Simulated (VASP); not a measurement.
# ZrS2 in VASP: single point with PBEsol

Aim: the single point of ZrS2 with PBEsol.

Program: VASP 6.6.1. These are calculated values, not measurements. Logs are shortened: lines on timing, memory, paths and dates and some standing lists are left out, and cuts for length are marked.

## 1. The structure

The cell holds a slab with vacuum, 9 atoms: a = 6.293 Å, b = 6.293 Å, c = 24.640 Å, α = 90.00°, β = 90.00°, γ = 120.00°.

The cell was built by a generator and needn't be a form met in nature.

## 2. Single point, PBEsol

INCAR

```
SYSTEM = ZrS2
PREC = Accurate
ENCUT = 520
EDIFF = 1E-6
ISMEAR = 0
SIGMA = 0.04
LREAL = .False.
LASPH = .True.
NELM = 100
ALGO = Fast
ISIF = 2
LWAVE = .False.
LCHARG = .False.
LDIPOL = .True.
IDIPOL = 3
DIPOL = 0.5 0.5 0.635
GGA = PS
NBANDS = 46
```

KPOINTS

```
regular mesh
0
Gamma
  6 6 1
  0 0 0
```

POSCAR

```
ZrS2
1.0
    6.2926113513      0.0000000000      0.0000000000
   -3.1463056756      5.4495612864      0.0000000000
    0.0000000000      0.0000000000     24.6400000000
S Zr
6 3
Direct
    0.6666670000      0.6666670000      0.5758378081
    0.3335206872      0.9993279623      0.5758364865
    1.0008591619      0.3335106857      0.5758364213
    0.3338229944      0.3328598164      0.6934182015
    0.9998983845      0.6663604971      0.6934188086
    0.6673238396      1.0002885073      0.6934181118
    0.3336817597      0.6665019552      0.6348920067
    0.0003481663     -0.0001647114      0.6346084529
    0.6670151818      0.3331710171      0.6344288620
```

Potentials or basis: VASP PAW PBE potentials, release 64 (S, Zr_sv).

The run is started by

```console
$ cat potpaw_PBE.64/S/POTCAR potpaw_PBE.64/Zr_sv/POTCAR > POTCAR
$ mpirun -np 1 vasp_std > vasp.out
```

OUTCAR:

```text
SYSTEM = ZrS2
   PREC = Accurate
   ENCUT = 520
   EDIFF = 1E-6
   ISMEAR = 0
   LREAL = .False.
   LASPH = .True.
   NELM = 100
   ISIF = 2
   GGA = PS

 ion  position               nearest neighbor table
   1  0.667  0.667  0.576-   9 2.55   8 2.55   7 2.55
   2  0.334  0.999  0.576-   9 2.55   8 2.55   7 2.55
   3  0.001  0.334  0.576-   9 2.55   8 2.55   7 2.55
   4  0.334  0.333  0.693-   7 2.55   8 2.55   9 2.55
   5  1.000  0.666  0.693-   7 2.55   8 2.55   9 2.55
   6  0.667  0.000  0.693-   7 2.55   8 2.55   9 2.55
   7  0.334  0.667  0.635-   4 2.55   6 2.55   5 2.55   1 2.55   2 2.55   3 2.55   8 3.63   9 3.63
                             8 3.63   8 3.63   9 3.63   9 3.63
   8  0.000  1.000  0.635-   4 2.55   6 2.55   5 2.55   3 2.55   1 2.55   2 2.55   9 3.63   9 3.63
                             7 3.63   7 3.63   7 3.63   9 3.63
   9  0.667  0.333  0.634-   1 2.55   2 2.55   3 2.55   4 2.55   6 2.55   5 2.55   8 3.63   8 3.63
                             7 3.63   8 3.63   7 3.63   7 3.63

  LATTYP: Found a hexagonal cell.
 ALAT       =     6.2926113513
 C/A-ratio  =     3.9157034535

  Lattice vectors:

 A1 = (   6.2926113513,   0.0000000000,   0.0000000000)
 A2 = (  -3.1463056756,   5.4495612864,   0.0000000000)
 A3 = (   0.0000000000,   0.0000000000,  24.6400000000)

Analysis of symmetry for initial positions (statically):
=====================================================================
 Subroutine PRICEL returns:
 Original cell was already a primitive cell.

 Routine SETGRP: Setting up the symmetry group for a
 hexagonal supercell.

 Subroutine GETGRP returns: Found  3 space group operations
 (whereof  1 operations were pure point group operations)
 out of a pool of 24 trial point group operations.

The static configuration has the point symmetry C_1 .
 The point group associated with its full space group is C_3 .

Analysis of symmetry for dynamics (positions and initial velocities):
=====================================================================
 Subroutine PRICEL returns:
 Original cell was already a primitive cell.

 Routine SETGRP: Setting up the symmetry group for a
 hexagonal supercell.

 Subroutine GETGRP returns: Found  3 space group operations
[... 111 lines left out ...]
   PSTRESS=    0.0 pullay stress
   NELECT =      72.0000    total number of electrons
   NUPDOWN=      -1.0000    fix difference up-down
   EMIN   =  10.00;   EMAX   =-10.00  energy-range for DOS
   EFERMI =   0.00;   METHOD = LEGACY
   ISMEAR =     0;   SIGMA  =   0.04  broadening in eV -4-tet -1-fermi 0-gaus
   EFERMI_NEDOS =   21; number of points for ismear=-14 and -15
   IALGO  =     68    algorithm
   IMIX   =      4    mixing-type and parameters
     AMIX     =   0.40;   BMIX     =  1.00
     AMIX_MAG =   1.60;   BMIX_MAG =  1.00
  volume/ion in A,a.u.               =      93.88       633.56
  Fermi-wavevector in a.u.,A,eV,Ry     =   0.720402  1.361361  7.061129  0.518978
  Thomas-Fermi vector in A             =   1.809844
   LORBIT       =      0    0 simple, 1 ext, 2 COOP (PROOUT), +10 PAW based schemes
   GGA     = PS    functional components
   LHFCALC =     F    Hartree Fock is set to
   AEXX    =    0.0000 exact exchange contribution
   IVDW    =     0    specifies the selected vdW correction
   LEPSILON=     F    determine dielectric tensor
   LRPA    =     F    only Hartree local field effects (RPA)
 non-spin polarized calculation
 RMM-DIIS sequential band-by-band and
 Gauss-broadening in eV      SIGMA  =   0.04
  energy-cutoff  :      520.00
  volume of cell :      844.95
 maximum number of plane-waves:     22800
   NGX = 23   NGY = 23   NGZ = 91

 dipolmoment           0.000000      0.000000      0.000016 electrons x Angstroem

 number of electron      71.9999995 magnetization

 dipolmoment           0.000000      0.000000     -0.000453 electrons x Angstroem

 Free energy of the ion-electron system (eV)
  ---------------------------------------------------
  ext. energy  EPLUGINS =         0.00000000
  ---------------------------------------------------
  free energy    TOTEN  =       -67.55949690 eV

  energy without entropy =      -67.55949690  energy(sigma->0) =      -67.55949690

 E-fermi :  -3.4330     XC(G=0):  -2.7009

 val. band max:       -3.7495148628   @ k =   0.0000   0.0000   0.0000
 cond. band min:      -2.7155829503   @ k =   0.5000   0.0000   0.0000
 fundamental gap:      1.0339319125
 Fermi energy:        -3.4329717114

 k-point     1 :       0.0000    0.0000    0.0000
  band No.  band energies     occupation
      1     -52.4476      2.00000
      2     -52.4229      2.00000
      3     -52.4222      2.00000
      4     -30.6002      2.00000
      5     -30.6001      2.00000
      6     -30.5996      2.00000
[... 381 lines left out ...]
     45      -0.2618      0.00000
     46       1.5257      0.00000

------------------------ aborting loop because EDIFF is reached ----------------------------------------

 vacuum level on the upper side and lower side of the slab       (xc-potential included)        -0.009        -0.006

  FORCE on cell =-STRESS in cart. coord.  units (eV):
  Direction    XX          YY          ZZ          XY          YZ          ZX
  --------------------------------------------------------------------------------------
  -------------------------------------------------------------------------------------
  Total        0.0107191      0.0107191      0.0104225      0.0000001     -0.0000000     -0.0000000
  in kB        0.0203253      0.0203253      0.0197628      0.0000003     -0.0000000     -0.0000000
  external PRESSURE =       0.0201378 kB  Pullay stress =       0.0000000 kB

 VOLUME and BASIS-vectors are now :
 -----------------------------------------------------------------------------
  energy-cutoff  :      520.00
  volume of cell :      844.95
      direct lattice vectors                 reciprocal lattice vectors
     6.292611351  0.000000000  0.000000000     0.158916536  0.091750505  0.000000000
    -3.146305676  5.449561286  0.000000000     0.000000000  0.183501010  0.000000000
     0.000000000  0.000000000 24.640000000     0.000000000  0.000000000  0.040584416

 POSITION                                       TOTAL-FORCE (eV/Angst)
 -----------------------------------------------------------------------------------
      2.09754      3.63304     14.18864         0.004549     -0.000503     -0.007094
     -1.04548      5.44590     14.18861        -0.001839      0.004191     -0.007094
     -1.04392      1.81749     14.18861        -0.002710     -0.003688     -0.007094
      1.05334      1.81394     17.08582         0.000272      0.001363      0.013300
      4.19540      3.63137     17.08584         0.001044     -0.000917      0.013300
      4.19830      0.00157     17.08582        -0.001316     -0.000446      0.013300
      0.00271      3.63214     15.64374         0.000000     -0.000000     -0.009683
     -3.14360      5.44866     15.63675         0.000000      0.000000     -0.007272
      3.14901      1.81564     15.63233        -0.000000      0.000000     -0.001663
 -----------------------------------------------------------------------------------
    total drift:                                0.000900     -0.030208      0.000197

  FREE ENERGIE OF THE ION-ELECTRON SYSTEM (eV)
  ---------------------------------------------------
  free  energy   TOTEN  =       -67.5594969020 eV

  energy  without entropy=      -67.5594969020  energy(sigma->0) =      -67.55949690

 vacuum level on the upper side and lower side of the slab         2.608         2.611
```

OSZICAR:

```text
N       E                     dE             d eps       ncg     rms          rms(c)
DAV:   1     0.726793724161E+03    0.72679E+03   -0.28501E+04   856   0.118E+03
DAV:   2     0.311405562355E+02   -0.69565E+03   -0.68417E+03  1048   0.288E+02
DAV:   3    -0.677392216017E+02   -0.98880E+02   -0.98419E+02   980   0.104E+02
[... 23 lines left out ...]
RMM:  27    -0.675594805201E+02   -0.10015E-04   -0.61694E-06   835   0.875E-03    0.592E-03
RMM:  28    -0.675594902278E+02   -0.97077E-05   -0.37840E-06   825   0.743E-03    0.164E-03
RMM:  29    -0.675594946275E+02   -0.43996E-05   -0.49374E-07   630   0.426E-03    0.123E-03
RMM:  30    -0.675594961578E+02   -0.15303E-05   -0.11702E-06   617   0.352E-03    0.844E-04
RMM:  31    -0.675594969020E+02   -0.74425E-06   -0.10170E-06   548   0.327E-03
   1 F= -.67559497E+02 E0= -.67559497E+02  d E =-.794334E-30
```

Wall time 13 min (1 thread of Intel Xeon Platinum 8488C (Sapphire Rapids), shared host); peak memory 0.98 GiB.

Results:

```
Free energy            : -67.5595 eV
Largest force          : 0.013 eV/Å
Band gap on the k mesh : 1.03 eV
```

Forces in eV/Å, atoms in the order of the input:
```
S    0.005 -0.001 -0.007
S   -0.002  0.004 -0.007
S   -0.003 -0.004 -0.007
S    0.000  0.001  0.013
S    0.001 -0.001  0.013
S   -0.001  0.000  0.013
Zr   0.000  0.000 -0.010
Zr   0.000  0.000 -0.007
Zr   0.000  0.000 -0.002
```

Caveat: the PAW data sets were made with another functional, which shifts forces and pressure a little. As with any semilocal functional, this PBEsol gap is likely too small.
